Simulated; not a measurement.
## Ba: pressure and energy change per atom against volume scale

All results are calculated. Plane-wave DFT, scalar-relativistic PAW made under PBE with cores redone for the functional, no dispersion; the given relaxed cell is scaled uniformly, energy at zero smearing counts from the unscaled cell, pressure at the given Fermi-Dirac smearing is positive in compression.

The cell before it is scaled or strained (space group P6_3/mmc, No. 194):
```
Ba
1.0
      4.5966     0.0000     0.0000
     -2.2983     3.9808     0.0000
      0.0000     0.0000     7.5430
Ba
2
Direct
  0.33333 0.66667 0.25000
  0.66667 0.33333 0.75000
```

Settings of every row: spin polarised no; functional RPBE; wave cutoff 420 eV; smearing width 0.1 eV; k mesh 9x9x5.

Atom starting moment: 0 on all atoms.

Limits: no spin-orbit coupling, which can matter with elements this heavy; the cell comes from a prototype or a list of computed structures and needn't be the stable phase.

| row | volume scale | V (Å³/atom) | pressure (GPa) | energy change per atom (meV) |
| --- | --- | --- | --- | --- |
| 1 | 0.88 | 60.73 | ? | ? |
| 2 | 0.92 | 63.491 | 0.74 | 11.22 |
| 3 | 0.96 | 66.251 | 0.37 | 2.65 |
| 4 | 1.04 | 71.772 | -0.22 | 2.43 |
| 5 | 1.08 | 74.532 | -0.46 | 9.23 |
| 6 | 1.12 | 77.293 | -0.66 | 19.76 |

Question: what pressure and energy change per atom should row 1 give?

Worked fit of pressure. Take u = (V_r/V)^(2/3) − 1 with V_r = 71.772 Å³ an atom, which is twice the finite (Eulerian) strain; such expansions in the strain, on which the Birch-Murnaghan equation of state is built, carry the rest volume and the bulk modulus. The shown rows have u = 0.08516, 0.05481, 0, -0.02484, -0.04821. Least squares give pressure = −0.222 + 9.901 × u + 16.34 × u² GPa; a straight line predicts inner rows, each left out in turn, worse (root mean square 0.032 against 0.003 GPa). All shown rows lie on it to the printed digit. The pressure vanishes at u = 0.0216, or V = 69.5 Å³ an atom, and there the bulk modulus at fixed shape and fractions is B = −V dP/dV = (2/3)(1 + u) dP/du = 7.23 GPa. Letting shape and atoms relax would as a rule lower it, by much in layered, chain or molecular crystals. The withheld row has u = 0.11781, so the fit gives −0.222 + 9.901 × (0.11781) + 16.34 × (0.11781)² = 1.17 GPa.

The calculation gave 1.17 GPa. The fit meets it to the printed digit. This row lies beyond the range of the fit.

Worked fit of energy change per atom. Take u = (V_r/V)^(2/3) − 1 with V_r = 71.772 Å³ an atom, which is twice the finite (Eulerian) strain; such expansions in the strain, on which the Birch-Murnaghan equation of state is built, carry the rest volume and the bulk modulus. The shown rows have u = 0.08516, 0.05481, 0, -0.02484, -0.04821. Least squares give energy change per atom = 2.507 − 189.753 × u + 3443.88 × u² meV; a straight line predicts inner rows, each left out in turn, worse (root mean square 6.7 against 0.25 meV). The rows lie off it by -0.10, 0.20, -0.08, -0.12, 0.10 (root mean square 0.13 meV). The withheld row has u = 0.11781, so the fit gives 2.507 − 189.753 × (0.11781) + 3443.88 × (0.11781)² = 27.95 meV.

The calculation gave 26.65 meV. The fit lies 1.30 meV (4.9 % of the value, 5.4 % of the column's range) above it; its largest miss of a shown row is 0.20 meV. This row lies beyond the range of the fit.

Timing: 7 timed runs behind this (RPBE equation of state; inputs of 2 atoms) took 1.6 to 3.5 s of wall time each (median 2.5 s), on 2 threads of Arm Neoverse V2. The hosts were shared, so the times are rough. The program was a development build.
